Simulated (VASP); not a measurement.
Write the native input for VASP 6.6.1 that does the following.

| Quantity | Value |
| --- | --- |
| Task | single point |
| Functional | PBE |
| Dispersion | D3(BJ) |
| Potentials or basis | VASP PAW PBE potentials, release 64 (Al) |
| Cutoff | 520 eV |
| k mesh | 3 × 2 × 1 |
| Occupations | fermi-dirac, width 0.05 eV |
| Spin | no spin polarisation |
| Dipole correction | no |
| Further INCAR settings | LREAL = Auto; ALGO = Fast; EDIFF = 1e-07; NBANDS = 42 |

The structure of Al lies in POSCAR:

```
Al
1.0
    5.7275650000      0.0000000000      0.0000000000
    4.2956740000      7.4403250000      0.0000000000
    0.0000000000      0.0000000000     17.6765370000
Al
18
Direct
    0.1666684695      0.1111107378      0.0565721668
    0.6666715249      0.1111107378      0.0565721668
    0.1666708227      0.4444429511      0.0565721668
    0.6666738781      0.4444429511      0.0565721668
    0.1666731759      0.7777751644      0.0565721668
    0.6666762313      0.7777751644      0.0565721668
   -0.1709872986      0.2463736463      0.1794751992
    0.3746051435      0.2207161650      0.1777836915
   -0.2315315781      0.5942751157      0.1780326090
    0.3874896727      0.5495593270      0.2144990277
   -0.1278566733      0.8710641000      0.1794751992
    0.3415379213      0.8917621206      0.1764146450
    0.1492299942      0.0056045939      0.3006075228
    0.5845198202      0.0089915427      0.3093592370
    0.0634617347      0.3301737491      0.3056367885
    0.5075346975      0.3389368072      0.3539607334
    0.0680654532      0.6681025358      0.3247525236
    0.5220929523      0.6732770410      0.3329837739
```

The cell was built by a generator and needn't be a form met in nature.

The input as run:

INCAR

```
SYSTEM = Al
  ALGO = Fast
  EDIFF = 1E-7
  ENCUT = 520
  GGA = PE
  ISIF = 2
  ISMEAR = -1
  IVDW = 12
  LASPH = .True.
  LCHARG = .False.
  LREAL = Auto
  LWAVE = .False.
  NBANDS = 42
  NELM = 60
  PREC = Accurate
  SIGMA = 0.05
```

KPOINTS

```
k-points
0
Gamma
  3 2 1
  0 0 0
```

Potentials or basis: VASP PAW PBE potentials, release 64 (Al).

Run with:

```bash
$ cat potpaw_PBE.64/Al/POTCAR > POTCAR
$ mpirun -np 1 vasp_std > vasp.out
```

It gave:

```yaml
Largest_force: 2.341 eV/Å
Band_gap_on_the_k_mesh: none (metal or under the smearing width)
Dispersion_energy_per_atom: -0.227 eV
```

Caveat: the k mesh is coarse (spacing up to 0.42 Å⁻¹), so the values aren't converged.

Run time: 9.7 min on 1 thread of AMD EPYC 7R13 Processor (Zen 3), with other jobs on the host, peak memory 0.72 GiB.
